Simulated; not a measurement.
Method: DFT PBE, scalar-relativistic, plane waves, PAW. All cells share a 420 eV cutoff and Γ-centred k meshes spaced at most about 0.3 Å⁻¹ (about 0.25 or finer for metals, 2π included). Collinear spin in cells that started with moments and kept them past the coarse steps, no spin elsewhere.

These are static total energies at zero pressure.

Compare these two cells of TiAl3N4, each relaxed at this level.

A. (site moments under 0.1 μB) Space group I4/mmm (No. 139), tetragonal, a = 4.133 Å, c = 8.281 Å. Ti has 6 N at 2.07–2.15 Å and 12 Al at 2.92–2.93 Å; Al on a site of symmetry 4/mmm is surrounded by 6 N at 1.99–2.07 Å, 4 Ti at 2.92 Å and 8 Al at 2.93 Å; around Al on a site of symmetry -4m2 lie 6 N at 2.07 Å, 8 Al at 2.92–2.93 Å and 4 Ti at 2.93 Å; N on a site of symmetry 4mm is surrounded by 5 Al at 1.99–2.07 Å and 1 Ti at 2.15 Å; around N on a site of symmetry mmm lie 2 Ti at 2.07 Å and 4 Al at 2.07 Å.

B. (site moments under 0.1 μB) Space group Pm-3m (No. 221), cubic, a = 4.136 Å. Ti is surrounded by 6 N at 2.07 Å and 12 Al at 2.92 Å; Al has 6 N at 2.07 Å, 4 Ti at 2.92 Å and 8 Al at 2.92 Å; around N on a site of symmetry 4/mmm lie 2 Ti at 2.07 Å and 4 Al at 2.07 Å; around N on a site of symmetry m-3m lie 6 Al at 2.07 Å.

Task: Which arrangement of the elements on these sites is preferred, and by what margin?

Result: B is lower, by 9 meV/atom. The two share one framework of sites and differ in which element sits where. A has Ti and Al ordered on rock salt sites, space group I4/mmm (No. 139), 8.8 Å³/atom and no gap on its mesh; B has Ti and Al ordered on rock salt sites, space group Pm-3m (No. 221), 8.8 Å³/atom and no gap. Counting N atoms around Al and Ti (those within 1.25 times the shortest such distance or 1.15 times the sum of covalent radii), A and B both have Ti 6, Al 6. Both come from invented guesses. A third cell relaxed alike, in P4/mmm, lies 59 meV/atom below the lower of the two.

For metals, differences of a few meV/atom aren't resolved. Cells relaxed within their symmetry can be saddle points.

Cost: 3 of the runs behind this (PBE cell relaxation; inputs of 8 atoms) took 25 to 91 s of wall time each, on one thread of AMD EPYC 9R45 (Zen 5). Launch command: `dft run input.yaml --threads 1 --pin off --max-ram 2560MiB --backend cpu --events-out ev --progress --plain --runs-dir out`. The hosts were shared, so the times are rough. The program was a development build.
